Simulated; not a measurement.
Two states of MnSe

```
CELL_PARAMETERS angstrom
5.46663 2.73332 2.73332
2.73332 5.46663 2.73332
2.73332 2.73332 5.46663
ATOMIC_POSITIONS crystal
Mn 0.00000 0.00000 0.00000
Mn 0.50000 0.50000 0.50000
Se 0.25000 0.25000 0.25000
Se 0.75000 0.75000 0.75000
```

Level: PBE; 420 eV; 6×6×6 Γ-centred mesh; gaussian occupations (width 0.0456 eV); the program, fixed geometry.

State A: Mn1 down, Mn2 up (collinear spin). State B: Mn1 up, Mn2 up (collinear spin).

Q: Compare the two self-consistent states.

A: State A is lower by 59.0 meV an atom at zero smearing.

```csv
state,free energy (meV/atom),largest moment in a small sphere (μB),net moment (μB/cell),gap on mesh (eV),pressure (GPa),largest force (eV/Å)
A,0.0,4.22,0.00,0.70,-2.3,0.00
B,58.7,4.29,9.44,metal,-2.3,0.00
```

Origin: a known structure type with other elements, at an estimated volume, so it need not be a known compound. Caveats: the k mesh is coarse if the cell is a metal.

Of two timed runs behind this (inputs of 4 atoms), the shorter took 76 s of wall time and the longer 3.1 min, on one thread (processor not recorded). The program was a development build.
